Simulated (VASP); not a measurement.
# Fe (Fd-3m) in VASP: notebook

One crystal, Fe, is run at these levels: BLYP; tasks: single point.

Program: VASP 6.6.1. These are calculated values, not measurements. Logs are shortened: lines on timing, memory, paths and dates and some standing lists are left out, and cuts for length are marked.

### 1 Starting point

It takes space group Fd-3m (No. 227, cubic). Conventional cell: a = 4.943 Å, b = 4.943 Å, c = 4.943 Å, α = 90.00°, β = 90.00°, γ = 90.00°. Fe (site symmetry -43m) is surrounded by 4 Fe at 2.14 Å.

This isn't the form of Fe at room conditions, which is bcc.

### 2 Single point, BLYP

INCAR reads:

```
SYSTEM = Fe
  PREC = Accurate
  ENCUT = 520
  EDIFF = 1E-6
  ISMEAR = -1
  SIGMA = 0.1
  LREAL = .FALSE.
  LASPH = .TRUE.
  NELM = 80
  ALGO = Normal
  ISIF = 2
  LWAVE = .FALSE.
  LCHARG = .FALSE.
  GGA = B5
  ALDAX = 1.0
  AGGAX = 1.0
  AGGAC = 1.0
  ALDAC = 0.0
  NBANDS = 15
```

KPOINTS reads:

```
Automatic mesh
0
G
  18 18 18
  0 0 0
```

POSCAR reads:

```
Fe
1.0
    0.0000000000      2.4717227966      2.4717227966
    2.4717227966      0.0000000000      2.4717227966
    2.4717227966      2.4717227966      0.0000000000
Fe
2
Direct
    0.1250000000      0.1250000000      0.1250000000
    0.8750000000      0.8750000000      0.8750000000
```

Potentials or basis: VASP PAW PBE potentials, release 64 (Fe).

Run with:

```bash
$ cat potpaw_PBE.64/Fe/POTCAR > POTCAR
$ mpirun -np 1 vasp_std > vasp.out
```

OUTCAR:

```text
SYSTEM = Fe
   PREC = Accurate
   ENCUT = 520
   EDIFF = 1E-6
   ISMEAR = -1
   LREAL = .FALSE.
   LASPH = .TRUE.
   NELM = 80
   ISIF = 2
   GGA = B5

 ion  position               nearest neighbor table
   1  0.125  0.125  0.125-   2 2.14   2 2.14   2 2.14   2 2.14
   2  0.875  0.875  0.875-   1 2.14   1 2.14   1 2.14   1 2.14

  LATTYP: Found a face centered cubic cell.
 ALAT       =     4.9434455932

  Lattice vectors:

 A1 = (   0.0000000000,   2.4717227966,   2.4717227966)
 A2 = (   2.4717227966,   0.0000000000,   2.4717227966)
 A3 = (   2.4717227966,   2.4717227966,   0.0000000000)

Analysis of symmetry for initial positions (statically):
=====================================================================
 Subroutine PRICEL returns:
 Original cell was already a primitive cell.

 Routine SETGRP: Setting up the symmetry group for a
 face centered cubic supercell.

 Subroutine GETGRP returns: Found 48 space group operations
 (whereof 12 operations were pure point group operations)
 out of a pool of 48 trial point group operations.

The static configuration has the point symmetry D_3d.
 The point group associated with its full space group is O_h .

Analysis of symmetry for dynamics (positions and initial velocities):
=====================================================================
 Subroutine PRICEL returns:
 Original cell was already a primitive cell.

 Routine SETGRP: Setting up the symmetry group for a
 face centered cubic supercell.

 Subroutine GETGRP returns: Found 48 space group operations
 (whereof 12 operations were pure point group operations)
 out of a pool of 48 trial point group operations.

The dynamic configuration has the point symmetry D_3d.
 The point group associated with its full space group is O_h .

 Subroutine INISYM returns: Found 48 space group operations
 (whereof 12 operations are pure point group operations),
 and found     1 'primitive' translations

----------------------------------------------------------------------------------------

                                     Primitive cell

  volume of cell :      30.2016

  direct lattice vectors                    reciprocal lattice vectors
     0.000000000  2.471722797  2.471722797    -0.202288056  0.202288056  0.202288056
     2.471722797  0.000000000  2.471722797     0.202288056 -0.202288056  0.202288056
     2.471722797  2.471722797  0.000000000     0.202288056  0.202288056 -0.202288056

  length of vectors
[... 93 lines left out ...]
   NELECT =      16.0000    total number of electrons
   NUPDOWN=      -1.0000    fix difference up-down
   EMIN   =  10.00;   EMAX   =-10.00  energy-range for DOS
   EFERMI =   0.00;   METHOD = LEGACY
   ISMEAR =    -1;   SIGMA  =   0.10  broadening in eV -4-tet -1-fermi 0-gaus
   EFERMI_NEDOS =   21; number of points for ismear=-14 and -15
   IALGO  =     38    algorithm
   IMIX   =      4    mixing-type and parameters
     AMIX     =   0.40;   BMIX     =  1.00
     AMIX_MAG =   1.60;   BMIX_MAG =  1.00
  volume/ion in A,a.u.               =      15.10       101.91
  Fermi-wavevector in a.u.,A,eV,Ry     =   1.324662  2.503248 23.874541  1.754729
  Thomas-Fermi vector in A             =   2.454180
   LORBIT       =      0    0 simple, 1 ext, 2 COOP (PROOUT), +10 PAW based schemes
   GGA     = B5    functional components
   LHFCALC =     F    Hartree Fock is set to
   AEXX    =    0.0000 exact exchange contribution
   IVDW    =     0    specifies the selected vdW correction
   LEPSILON=     F    determine dielectric tensor
   LRPA    =     F    only Hartree local field effects (RPA)
 non-spin polarized calculation
  energy-cutoff  :      520.00
  volume of cell :       30.20
 maximum number of plane-waves:       869
 NGX is ok and might be reduce to    28
   NGX = 13   NGY = 13   NGZ = 13

 number of electron      15.9999991 magnetization

 Free energy of the ion-electron system (eV)
  ---------------------------------------------------
  ext. energy  EPLUGINS =         0.00000000
  ---------------------------------------------------
  free energy    TOTEN  =       -12.56996798 eV

  energy without entropy =      -12.48261789  energy(sigma->0) =      -12.52629294

 E-fermi :   3.7279     XC(G=0): -10.6489

 val. band max:        3.7252309193   @ k =   0.4444   0.0556   0.0000
 cond. band min:       3.7286719496   @ k =  -0.2222   0.1111   0.0000
 fundamental gap:      0.0034410303
 Fermi energy:         3.7278980467

 k-point     1 :       0.0000    0.0000    0.0000
  band No.  band energies     occupation
      1      -2.5912      2.00000
      2       1.1246      2.00000
      3       1.1246      2.00000
      4       1.3975      2.00000
      5       1.3975      2.00000
      6       1.3975      2.00000
      7       3.3336      1.96196
      8       3.3336      1.96195
      9       3.3336      1.96195
     10       4.8701      0.00002
     11       4.8701      0.00002
     12      17.6966      0.00000
     13      17.6966      0.00000
     14      17.6966      0.00000
[... 401 lines left out ...]
      2       0.8503      2.00000
      3       1.0531      2.00000
      4       1.4792      2.00000
      5       1.6707      2.00000
      6       1.8528      2.00000
      7       2.8067      1.99980
      8       3.2661      1.98044
      9       3.5297      1.75784
     10       4.7325      0.00009
     11       4.9204      0.00001
     12      10.7276      0.00000
     13      14.1056      0.00000
     14      15.9576      0.00000
     15      17.5167      0.00000

 [... further k-points ...]

------------------------ aborting loop because EDIFF is reached ----------------------------------------

  FORCE on cell =-STRESS in cart. coord.  units (eV):
  Direction    XX          YY          ZZ          XY          YZ          ZX
  --------------------------------------------------------------------------------------
  -------------------------------------------------------------------------------------
  Total       -0.1589196     -0.1589196     -0.1589196      0.0000000     -0.0000000      0.0000000
  in kB       -8.4306039     -8.4306039     -8.4306039      0.0000000     -0.0000000      0.0000000
  external PRESSURE =      -8.4306039 kB  Pullay stress =       0.0000000 kB

 VOLUME and BASIS-vectors are now :
 -----------------------------------------------------------------------------
  energy-cutoff  :      520.00
  volume of cell :       30.20
      direct lattice vectors                 reciprocal lattice vectors
     0.000000000  2.471722797  2.471722797    -0.202288056  0.202288056  0.202288056
     2.471722797  0.000000000  2.471722797     0.202288056 -0.202288056  0.202288056
     2.471722797  2.471722797  0.000000000     0.202288056  0.202288056 -0.202288056

 POSITION                                       TOTAL-FORCE (eV/Angst)
 -----------------------------------------------------------------------------------
      0.61793      0.61793      0.61793        -0.000000     -0.000000     -0.000000
      4.32551      4.32551      4.32551         0.000000      0.000000      0.000000
 -----------------------------------------------------------------------------------
    total drift:                                0.000000      0.000000      0.000000

  FREE ENERGIE OF THE ION-ELECTRON SYSTEM (eV)
  ---------------------------------------------------
  free  energy   TOTEN  =       -12.5699679811 eV

  energy  without entropy=      -12.4826178892  energy(sigma->0) =      -12.52629294
```

OSZICAR:

```text
N       E                     dE             d eps       ncg     rms          rms(c)
DAV:   1     0.839828046734E+02    0.83983E+02   -0.70651E+03  5850   0.128E+03
DAV:   2    -0.116713435456E+02   -0.95654E+02   -0.83117E+02  5857   0.233E+02
DAV:   3    -0.139933055763E+02   -0.23220E+01   -0.22176E+01  6830   0.535E+01
DAV:   4    -0.140104133229E+02   -0.17108E-01   -0.17104E-01  6620   0.406E+00
DAV:   5    -0.140106845728E+02   -0.27125E-03   -0.27125E-03  7019   0.497E-01    0.111E+01
DAV:   6    -0.129262041478E+02    0.10845E+01   -0.92564E+00  6942   0.577E+01    0.360E+00
DAV:   7    -0.125901758812E+02    0.33603E+00   -0.12642E+00  7110   0.211E+01    0.142E+00
DAV:   8    -0.125715873456E+02    0.18589E-01   -0.15963E-02  7015   0.189E+00    0.466E-01
DAV:   9    -0.125699556387E+02    0.16317E-02   -0.25796E-03  6486   0.648E-01    0.605E-02
DAV:  10    -0.125699608694E+02   -0.52307E-05   -0.84227E-05  6843   0.152E-01    0.139E-02
DAV:  11    -0.125699674484E+02   -0.65791E-05   -0.14582E-05  6179   0.470E-02    0.282E-03
DAV:  12    -0.125699679811E+02   -0.53262E-06   -0.29942E-07  5214   0.667E-03
   1 F= -.12569968E+02 E0= -.12526293E+02  d E =-.873501E-01
```

It took 80 s on 1 thread of Intel Xeon Platinum 8375C at 2.90GHz (Ice Lake), shared host; peak memory 0.21 GiB.

Results:

```
Free energy            : -12.5700 eV
Pressure               : -0.8 GPa
Band gap on the k mesh : none (metal or under the smearing width)
```

Caveat: the PAW data sets were made with another functional, which shifts forces and pressure a little; the run has no spin polarisation. Spin polarisation is off, so any magnetic state and its effect on volume and gap are missing.

### 3 Single point, BLYP

INCAR reads:

```
AGGAC = 1.0 ; AGGAX = 1.0
ALDAC = 0.0 ; ALDAX = 1.0
ALGO = Fast ; EDIFF = 1E-7
ENCUT = 520 ; GGA = B5
ISIF = 2 ; ISMEAR = -1
LASPH = T ; LCHARG = F
LREAL = F ; LWAVE = F
NBANDS = 15 ; NELM = 80
PREC = Accurate ; SIGMA = 0.1
```

KPOINTS reads:

```
k-points
0
Gamma
  11 11 11
```

POSCAR is that of step 2.

Potentials or basis: VASP PAW PBE potentials, release 64 (Fe).

Run with:

```bash
$ cat potpaw_PBE.64/Fe/POTCAR > POTCAR
$ mpirun -np 1 vasp_std > vasp.out
```

OUTCAR:

```text
EDIFF = 1E-7
   ENCUT = 520
   GGA = B5
   ISIF = 2
   ISMEAR = -1
   LASPH = T
   LREAL = F
   NELM = 80
   PREC = Accurate

 ion  position               nearest neighbor table
   1  0.125  0.125  0.125-   2 2.14   2 2.14   2 2.14   2 2.14
   2  0.875  0.875  0.875-   1 2.14   1 2.14   1 2.14   1 2.14

  LATTYP: Found a face centered cubic cell.
 ALAT       =     4.9434455932

  Lattice vectors:

[... 619 lines left out ...]
     15      17.0871      0.00000

 [... further k-points ...]

------------------------ aborting loop because EDIFF is reached ----------------------------------------

  FORCE on cell =-STRESS in cart. coord.  units (eV):
  Direction    XX          YY          ZZ          XY          YZ          ZX
  --------------------------------------------------------------------------------------
  -------------------------------------------------------------------------------------
  Total       -0.1713371     -0.1713371     -0.1713371     -0.0000000      0.0000000     -0.0000000
  in kB       -9.0893489     -9.0893489     -9.0893489     -0.0000000      0.0000000     -0.0000000
  external PRESSURE =      -9.0893489 kB  Pullay stress =       0.0000000 kB

 VOLUME and BASIS-vectors are now :
 -----------------------------------------------------------------------------
  energy-cutoff  :      520.00
  volume of cell :       30.20
      direct lattice vectors                 reciprocal lattice vectors
     0.000000000  2.471722797  2.471722797    -0.202288056  0.202288056  0.202288056
     2.471722797  0.000000000  2.471722797     0.202288056 -0.202288056  0.202288056
     2.471722797  2.471722797  0.000000000     0.202288056  0.202288056 -0.202288056

 POSITION                                       TOTAL-FORCE (eV/Angst)
 -----------------------------------------------------------------------------------
      0.61793      0.61793      0.61793         0.000000     -0.000000      0.000000
      4.32551      4.32551      4.32551        -0.000000      0.000000     -0.000000
 -----------------------------------------------------------------------------------
    total drift:                                0.000000     -0.000000     -0.000000

  FREE ENERGIE OF THE ION-ELECTRON SYSTEM (eV)
  ---------------------------------------------------
  free  energy   TOTEN  =       -12.5699355871 eV

  energy  without entropy=      -12.4823669508  energy(sigma->0) =      -12.52615127
```

stdout:

```text
POSCAR found type information on POSCAR Fe
 POSCAR found :  1 types and       2 ions
 scaLAPACK will be used
 -----------------------------------------------------------------------------
|                                                                             |
|                                                                             |
|     You enforced a specific xc type in the INCAR file but a different       |
|     I HOPE YOU KNOW WHAT YOU ARE DOING!                                     |
|                                                                             |
 -----------------------------------------------------------------------------

 LDA part: xc-table for (Slater(with rela. corr.)+VWN5), standard interpolation
 POSCAR, INCAR and KPOINTS ok, starting setup
 FFT: planning ... GRIDC
 FFT: planning ... GRID_SOFT
 FFT: planning ... GRID
 WAVECAR not read
 entering main loop
```

Run time: 46 s. Hardware: 1 thread of Intel Xeon Platinum 8375C at 2.90GHz (Ice Lake), shared host; peak memory 0.16 GiB.

Results:

| Quantity | Value |
| --- | --- |
| Free energy | -12.5699 eV |
| Pressure | -0.9 GPa |
| Band gap on the k mesh | none (metal or under the smearing width) |

Caveat: the PAW data sets were made with another functional, which shifts forces and pressure a little; the run has no spin polarisation. Spin polarisation is off, so any magnetic state and its effect on volume and gap are missing.
